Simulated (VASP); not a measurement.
## AlCu in VASP: the effect of strain

AlCu:

```
Al Cu
1.0
     0.00000    2.16650    2.25677
     2.16650    0.00000    2.25677
     2.16650    2.16650    0.00000
Al Cu
1 1
Direct
  0.75000 0.75000 0.75000
  0.00000 0.00000 0.00000
```

The cell was built by a generator and needn't be a form met in nature.

The cell isn't the ideal one: strain = -0.04.

Alike in all runs:

```yaml
Program: VASP 6.6.1
Task: single point
Functional: PBE
Potentials_or_basis: VASP PAW PBE potentials, release 64 (Al, Cu)
Cutoff: 520 eV
k_mesh: 10 × 10 × 10
Occupations: fermi-dirac, width 0.05 eV
Spin: no spin polarisation
Strain_kind: biaxial_xy
Further_INCAR_settings: ALGO = Normal; EDIFF = 1e-06; NBANDS = 14
```

| strain | pressure (GPa) |
| --- | --- |
| -0.04 | 151.9 |
| -0.02 | 132.1 |
| -0.01 | 123.0 |
| 0 | 114.4 |
| 0.01 | 106.3 |
| 0.02 | ? |
| 0.04 | 84.8 |

Problem. What does the run with strain 0.02 give?

Solution. Pressure 98.7 GPa.

Worked out: A parabola through the other rows of the pressure, of slope -739 GPa per unit of strain there, gives 98.6 GPa, against the run's 98.7.

Caveats: the cell as given lies far from equilibrium.

Time and hardware: 6 timed runs behind this (PBE single point; inputs of 2 atoms) needed 6 to 13 s of wall time each (median 11 s), on one MPI rank of Intel Xeon 6975P-C (Granite Rapids). Launch command: `mpirun -np 1 vasp_std > vasp.out`. The hosts were shared with other jobs, which can slow a run.
